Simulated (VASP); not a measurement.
# MnO (F-43m) in VASP: electric field gradients with PBE

Aim: the electric field gradients of MnO with PBE.

Program: VASP 6.6.1. These are calculated values, not measurements. Logs are shortened: lines on timing, memory, paths and dates and some standing lists are left out, and cuts for length are marked.

### Step 1. The structure

The structure is cubic, space group F-43m (No. 216). Conventional cell: a = 4.800 Å, b = 4.800 Å, c = 4.800 Å, α = 90.00°, β = 90.00°, γ = 90.00°. Mn (site symmetry -43m) has 4 O at 2.08 Å as nearest neighbours. O (site symmetry -43m) is surrounded by 4 Mn at 2.08 Å.

Measurements of this composition are mostly on another form, of space group No. 225.

### Step 2. Electric field gradients, PBE

The input, INCAR:

```
SYSTEM = MnO
ALGO = Normal
EDIFF = 1E-8
ENCUT = 520
GGA = PE
ISIF = 2
ISMEAR = -1
LASPH = .TRUE.
LCHARG = .FALSE.
LEFG = .TRUE.
LREAL = .FALSE.
LWAVE = .FALSE.
NBANDS = 16
NELM = 100
PREC = Accurate
SIGMA = 0.05
```

The input, KPOINTS:

```
k-points
0
G
  14 14 14
  0 0 0
```

The input, POSCAR:

```
MnO
1.0
    0.0000000000      2.4001540386      2.4001540386
    2.4001540386      0.0000000000      2.4001540386
    2.4001540386      2.4001540386      0.0000000000
Mn O
1 1
Direct
    0.0000000000      0.0000000000      0.0000000000
    0.2500000000      0.2500000000      0.2500000000
```

Potentials or basis: VASP PAW PBE potentials, release 64 (Mn_pv, O).

Launch:

```sh
$ cat potpaw_PBE.64/Mn_pv/POTCAR potpaw_PBE.64/O/POTCAR > POTCAR
$ mpirun -np 1 vasp_std > vasp.out
```

OUTCAR:

```text
SYSTEM = MnO
   EDIFF = 1E-8
   ENCUT = 520
   GGA = PE
   ISIF = 2
   ISMEAR = -1
   LASPH = .TRUE.
   LREAL = .FALSE.
   NELM = 100
   PREC = Accurate

 ion  position               nearest neighbor table
   1  0.000  0.000  0.000-   2 2.08   2 2.08   2 2.08   2 2.08
   2  0.250  0.250  0.250-   1 2.08   1 2.08   1 2.08   1 2.08

  LATTYP: Found a face centered cubic cell.
 ALAT       =     4.8003080772

  Lattice vectors:

 A1 = (   0.0000000000,   2.4001540386,   2.4001540386)
 A2 = (   2.4001540386,   0.0000000000,   2.4001540386)
 A3 = (   2.4001540386,   2.4001540386,   0.0000000000)

Analysis of symmetry for initial positions (statically):
=====================================================================
 Subroutine PRICEL returns:
 Original cell was already a primitive cell.

 Routine SETGRP: Setting up the symmetry group for a
 face centered cubic supercell.

 Subroutine GETGRP returns: Found 24 space group operations
 (whereof 24 operations were pure point group operations)
 out of a pool of 48 trial point group operations.

The static configuration has the point symmetry T_d .

Analysis of symmetry for dynamics (positions and initial velocities):
=====================================================================
 Subroutine PRICEL returns:
 Original cell was already a primitive cell.

 Routine SETGRP: Setting up the symmetry group for a
 face centered cubic supercell.

 Subroutine GETGRP returns: Found 24 space group operations
 (whereof 24 operations were pure point group operations)
 out of a pool of 48 trial point group operations.

The dynamic configuration has the point symmetry T_d .

 Subroutine INISYM returns: Found 24 space group operations
 (whereof 24 operations are pure point group operations),
 and found     1 'primitive' translations

----------------------------------------------------------------------------------------

                                     Primitive cell

  volume of cell :      27.6533

  direct lattice vectors                    reciprocal lattice vectors
     0.000000000  2.400154039  2.400154039    -0.208319963  0.208319963  0.208319963
     2.400154039  0.000000000  2.400154039     0.208319963 -0.208319963  0.208319963
     2.400154039  2.400154039  0.000000000     0.208319963  0.208319963 -0.208319963

  length of vectors
     3.394330393  3.394330393  3.394330393     0.360820760  0.360820760  0.360820760

[... 116 lines left out ...]
   NGX = 13   NGY = 13   NGZ = 13

 number of electron      19.0000005 magnetization

 Free energy of the ion-electron system (eV)
  ---------------------------------------------------
  ext. energy  EPLUGINS =         0.00000000
  ---------------------------------------------------
  free energy    TOTEN  =       -14.67957661 eV

  energy without entropy =      -14.64034018  energy(sigma->0) =      -14.65995840

 E-fermi :   4.5902     XC(G=0): -10.5636

 val. band max:        4.5889020951   @ k =   0.5000   0.4286   0.0714
 cond. band min:       4.5928888414   @ k =  -0.2857   0.2857   0.0714
 fundamental gap:      0.0039867463
 Fermi energy:         4.5901628966

 k-point     1 :       0.0000    0.0000    0.0000
  band No.  band energies     occupation
      1     -43.4058      2.00000
      2     -43.4058      2.00000
      3     -43.4058      2.00000
      4     -14.9714      2.00000
      5      -0.6543      2.00000
      6      -0.6543      2.00000
[... 433 lines left out ...]
      3     -43.4099      2.00000
      4     -14.7413      2.00000
      5      -1.3631      2.00000
      6      -0.5329      2.00000
[... 8 lines left out ...]
     15      16.9410      0.00000
     16      17.2547      0.00000

 [... further k-points ...]
[... 5 lines left out ...]
  --------------------------------------------------------------------------------------
  -------------------------------------------------------------------------------------
  Total       -5.6732334     -5.6732334     -5.6732334      0.0000000     -0.0000000      0.0000000
  in kB     -328.6956029   -328.6956029   -328.6956029      0.0000000     -0.0000000      0.0000000
  external PRESSURE =    -328.6956029 kB  Pullay stress =       0.0000000 kB

 VOLUME and BASIS-vectors are now :
 -----------------------------------------------------------------------------
  energy-cutoff  :      520.00
  volume of cell :       27.65
      direct lattice vectors                 reciprocal lattice vectors
     0.000000000  2.400154039  2.400154039    -0.208319963  0.208319963  0.208319963
     2.400154039  0.000000000  2.400154039     0.208319963 -0.208319963  0.208319963
     2.400154039  2.400154039  0.000000000     0.208319963  0.208319963 -0.208319963

 POSITION                                       TOTAL-FORCE (eV/Angst)
 -----------------------------------------------------------------------------------
      0.00000      0.00000      0.00000         0.000000      0.000000      0.000000
      1.20008      1.20008      1.20008        -0.000000     -0.000000     -0.000000
 -----------------------------------------------------------------------------------
    total drift:                                0.000000      0.000000     -0.000000

  FREE ENERGIE OF THE ION-ELECTRON SYSTEM (eV)
  ---------------------------------------------------
  free  energy   TOTEN  =       -14.6795766146 eV

  energy  without entropy=      -14.6403401824  energy(sigma->0) =      -14.65995840

 Electric field gradients (V/A^2)
---------------------------------------------------------------------
 ion       V_xx      V_yy      V_zz      V_xy      V_xz      V_yz
---------------------------------------------------------------------
   1      -0.000    -0.000    -0.000    -0.003    -0.003    -0.003
   2      -0.000    -0.000    -0.000    -0.001    -0.001    -0.001
---------------------------------------------------------------------

 Electric field gradients after diagonalization (V/A^2)
 (convention: |V_zz| > |V_xx| > |V_yy|)
----------------------------------------------------------------------
 ion       V_xx      V_yy      V_zz     asymmetry (V_yy - V_xx)/ V_zz
----------------------------------------------------------------------
   1       0.003     0.003    -0.006       0.000
   2       0.001     0.001    -0.002       0.000
----------------------------------------------------------------------

           NMR quadrupolar parameters

 Cq : quadrupolar parameter    Cq=e*Q*V_zz/h
 eta: asymmetry parameters     (V_yy - V_xx)/ V_zz
 Q  : nuclear electric quadrupole moment in mb (millibarn)
----------------------------------------------------------------------
 ion       Cq(MHz)       eta       Q (mb)
----------------------------------------------------------------------
   1      -0.000       0.000       1.000
   2      -0.000       0.000       1.000
----------------------------------------------------------------------
```

OSZICAR:

```text
N       E                     dE             d eps       ncg     rms          rms(c)
DAV:   1     0.160551067055E+03    0.16055E+03   -0.10972E+04  3336   0.131E+03
DAV:   2    -0.103036199398E+02   -0.17085E+03   -0.16377E+03  3816   0.363E+02
DAV:   3    -0.181763512669E+02   -0.78727E+01   -0.78117E+01  3640   0.859E+01
DAV:   4    -0.182454463528E+02   -0.69095E-01   -0.69090E-01  3912   0.856E+00
DAV:   5    -0.182464720281E+02   -0.10257E-02   -0.10257E-02  3648   0.102E+00    0.161E+01
DAV:   6    -0.216197029999E+02   -0.33732E+01   -0.39528E+01  3952   0.733E+01    0.315E+01
DAV:   7    -0.148021068367E+02    0.68176E+01   -0.45131E+01  3328   0.643E+01    0.476E+00
DAV:   8    -0.147390907800E+02    0.63016E-01   -0.12850E+00  3392   0.882E+00    0.282E+00
DAV:   9    -0.146934861905E+02    0.45605E-01   -0.22825E-01  3568   0.405E+00    0.132E+00
DAV:  10    -0.146869260671E+02    0.65601E-02   -0.23776E-02  3344   0.149E+00    0.985E-01
DAV:  11    -0.146812930214E+02    0.56330E-02   -0.19531E-02  3488   0.122E+00    0.369E-01
DAV:  12    -0.146796371103E+02    0.16559E-02   -0.34665E-03  4816   0.674E-01    0.932E-02
DAV:  13    -0.146795830925E+02    0.54018E-04   -0.55200E-04  3344   0.227E-01    0.325E-02
DAV:  14    -0.146795784458E+02    0.46467E-05   -0.31438E-05  3408   0.652E-02    0.129E-02
DAV:  15    -0.146795766100E+02    0.18359E-05   -0.80991E-06  3816   0.304E-02    0.426E-03
DAV:  16    -0.146795766207E+02   -0.10782E-07   -0.25934E-07  3480   0.569E-03    0.118E-03
DAV:  17    -0.146795766146E+02    0.61391E-08   -0.45618E-08  4040   0.229E-03
   1 F= -.14679577E+02 E0= -.14659958E+02  d E =-.392364E-01
```

stdout:

```text
POSCAR found type information on POSCAR MnO
 POSCAR found :  2 types and       2 ions
 scaLAPACK will be used
 LDA part: xc-table for (Slater+PW92), standard interpolation
 POSCAR, INCAR and KPOINTS ok, starting setup
 FFT: planning ... GRIDC
 FFT: planning ... GRID_SOFT
 FFT: planning ... GRID
 WAVECAR not read
 entering main loop
ion   1

ion   2
```

Wall time 35 s (1 thread of Intel Xeon Platinum 8488C (Sapphire Rapids), shared host); peak memory 0.19 GiB.

What came out:

```
Free energy            : -14.6796 eV
Pressure               : -32.9 GPa
Band gap on the k mesh : none (metal or under the smearing width)
```

Levels at points of the mesh, in eV from the Fermi level:
```
           k point  band 7  band 8  band 9  band 10  band 11  band 12  band 13  band 14
(0.00, 0.00, 0.00)   -5.24   -0.38   -0.38    -0.31     1.62     1.62     1.62    13.25
(0.50, 0.00, 0.00)   -5.03   -0.34   -0.23    -0.23     0.96     0.96     5.01     6.08
(0.50, 0.50, 0.00)   -4.80   -1.13   -0.07    -0.02     0.40     0.40     5.17     8.70
```

Electric field gradients, principal values (V/Å²):
| atom | Vxx | Vyy | Vzz |
| --- | --- | --- | --- |
| 1 Mn | 0.003 | 0.003 | -0.006 |
| 2 O | 0.001 | 0.001 | -0.002 |

Caveat: the pressure on the cell as given is tens of GPa; an odd number of electrons without spin polarisation forces a metal; a magnetic or distorted state may lie lower; the run has no spin polarisation; semilocal functionals often make such compounds metallic where correlation or magnetic order opens a gap, which also shifts bond lengths.
